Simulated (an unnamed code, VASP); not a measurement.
## BeSe: VASP beside the unnamed code

File INCAR:

```
  ALGO = Normal
  EDIFF = 1E-8
  ENCUT = 520
  GGA = PE
  ISIF = 2
  ISMEAR = -1
  LASPH = T
  LCHARG = F
  LEFG = T
  LREAL = F
  LWAVE = F
  NBANDS = 11
  NELM = 60
  PREC = Accurate
  SIGMA = 0.05
```

KPOINTS

```
k-points
0
Gamma
  14 14 14
```

Contents of POSCAR:

```
BeSe
1.0
    0.0000000000      2.4800995022      2.4800995022
    2.4800995022      0.0000000000      2.4800995022
    2.4800995022      2.4800995022      0.0000000000
Be Se
1 1
Direct
    0.0000000000      0.0000000000      0.0000000000
    0.5000000000      0.5000000000      0.5000000000
```

Input for the unnamed code:

```yaml
crystal:
  lattice:
    - [0.0, 2.4800995022, 2.4800995022]
    - [2.4800995022, 0.0, 2.4800995022]
    - [2.4800995022, 2.4800995022, 0.0]
  atoms:
    - { symbol: Be, position: [0.0, 0.0, 0.0] }
    - { symbol: Se, position: [0.5, 0.5, 0.5] }
kpoints:
  mp_grid: { grid: [14, 14, 14] }
scf:
  occupations: { method: fermi_dirac, width: 0.05 }
hamiltonian:
  xc: pbe
  pseudopotentials: { kind: paw }
output:
  forces: true
  stress: true
  eigenvalues: true
  efg: { contact_densities: true }
```

Change from the starting cell: volume scaled by 1.025, PAW files.

Alike in both runs: task electric field gradients; functional PBE; k mesh 14 × 14 × 14; occupations fermi-dirac, width 0.05 eV; no spin polarisation.

```csv
,VASP,unnamed code
version,VASP 6.6.1,unnamed code
potentials or method,"VASP PAW PBE potentials, release 64 (Be, Se)","PAW with the unnamed code's default frozen-core files, scalar-relativistic"
plane-wave cutoff (eV),520,420
valence electrons in the cell,8,18
```

VASP gave:

```
pressure (GPa)                                                 : -1.9
Vzz of the field gradient on the site that differs most (V/Å²) : 0.0
```

Q: Which values does the unnamed code return?

A: Pressure (GPa): -2.1; Vzz of the field gradient on the site that differs most (V/Å²): 0.0.

The two sets of potentials don't hold the same shells in valence.
